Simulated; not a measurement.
Level of theory: DFT PBE, scalar-relativistic, plane waves, PAW. All cells share a 420 eV cutoff and Γ-centred k meshes spaced at most about 0.3 Å⁻¹ (about 0.25 or finer for metals, 2π included). No spin polarisation.

These are static total energies at zero pressure.

Compare these two cells of Zn3GeO, each relaxed at this level.

A.

Space group P4mm (No. 99). a = 3.811 Å, b = 3.811 Å, c = 6.374 Å, α = 90.00°, β = 90.00°, γ = 90.00°
```
atom  site  symmetry       x       y       z
  Zn    2c      2mm.  0.5000  0.0000  0.3295
  Zn    1a       4mm  0.0000  0.0000  0.9949
  Ge    1a       4mm  0.0000  0.0000  0.6068
   O    1b       4mm  0.5000  0.5000  0.1773
```

B.

Space group Pm-3m (No. 221). a = 4.230 Å, b = 4.230 Å, c = 4.230 Å, α = 90.00°, β = 90.00°, γ = 90.00°
| atom | site | symmetry | x | y | z |
| --- | --- | --- | --- | --- | --- |
| Zn | 3c | 4/mm.m | 0.5000 | 0.5000 | 0.0000 |
| Ge | 1a | m-3m | 0.0000 | 0.0000 | 0.0000 |
| O | 1b | m-3m | 0.5000 | 0.5000 | 0.5000 |

Question: Which is lower in energy, and by how much?

Answer: B is lower, by 14 meV/atom. A has space group P4mm (No. 99), 18.5 Å³/atom and no gap on its mesh; B has the antiperovskite type, space group Pm-3m (No. 221), 15.1 Å³/atom and no gap. Counting Ge or Zn atoms around O (for each partner element, those within 1.25 times its shortest distance or 1.15 times the sum of covalent radii, where it is the nearest in units of that sum or under 1.3), A has O 4 and B has O 6. The denser one is the lower, and pressure would at first widen the difference. In A, Zn on a site of symmetry 2mm has 2 O at 2.14 Å, 2 Ge at 2.60 Å, 4 Zn at 2.70 Å and 2 Zn at 2.86 Å; around Ge lie 5 Zn at 2.47–2.60 Å; around O lie 4 Zn at 2.14 Å and 4 Zn at 2.94 Å; 1 more site not described. In B, Zn is surrounded by 2 O at 2.12 Å, 4 Ge at 2.99 Å and 8 Zn at 2.99 Å; Ge is surrounded by 12 Zn at 2.99 Å; O is surrounded by 6 Zn at 2.12 Å. Both come from invented guesses. The lowest form computed isn't among them: it has space group P4/mmm (No. 123), 15.4 Å³/atom and lies 87 meV/atom below the best shown.

For metals, differences of a few meV/atom aren't resolved. The zero gap of Pm-3m may come from the functional, which often closes small gaps. Cells relaxed within their symmetry can be saddle points. Some structure types and database cells were kept out of the candidates from the start, so a known form may be missing.
